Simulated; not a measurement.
The calculation used DFT PBE, scalar-relativistic, plane waves, PAW. Settings: cutoff 420 eV, Γ-centred meshes spaced at most about 0.3 Å⁻¹, and about 0.25 Å⁻¹ or finer for metals (2π included), Gaussian smearing. No spin polarisation.

Temperature and zero-point effects are left out.

Question: Order these relaxed structures of SiC3 by energy, lowest first, with the energy over the lowest of them.
1.

```
Si C
1.0
     2.74542    0.00000    0.00000
    -0.00002    4.35317    0.00000
    -0.18856   -0.05658    9.84717
Si C
2 6
Direct
  0.99185 0.46239 0.52820
  0.48799 0.96166 0.47196
  0.51008 0.05361 0.99997
  0.01008 0.55360 0.99987
  0.49608 0.26436 0.58989
  0.98375 0.76203 0.41027
  0.01009 0.22118 0.99996
  0.51008 0.72118 0.99988
```

2.

```
Si C
1.0
     2.83765    0.00000    0.00000
    -1.41883    2.45748    0.00000
     0.00000    0.00000    9.15540
Si C
1 3
Direct
  0.66667 0.33333 0.50000
  0.33333 0.66667 0.00000
  0.33333 0.66667 0.50000
  0.66667 0.33333 0.00000
```

Answer: 1 (0 meV/atom), 2 (280 meV/atom). Forms: cell 1 P1; cell 2 P-6m2. Counting C atoms around Si (those within 1.25 times the shortest such distance or 1.15 times the sum of covalent radii): cell 1 has Si 3; cell 2 has Si 3. Cell 1 and cell 2 both hold C–C nets. Origin: cell 1, invented, then shaken at random and relaxed again; cell 2, invented. Shaken at random and relaxed again, cell 2 falls into cell 1, 280 meV/atom lower, so it is a saddle point or a shallow minimum. The lowest form computed isn't among them: it has Si and C ordered on diamond sites, space group P-4m2 (No. 115), 8.1 Å³/atom and lies 162 meV/atom below the best shown. Even the lowest of the cells shown lies +0.67 eV/atom against the elements.

Weakly bound directions are ill-defined at this level, which has no dispersion term (P1, P-6m2), and this can change margins and order among such cells. Cells without such a test can be saddle points. Some types were kept out of the candidates beforehand, so the set may lack a known form.
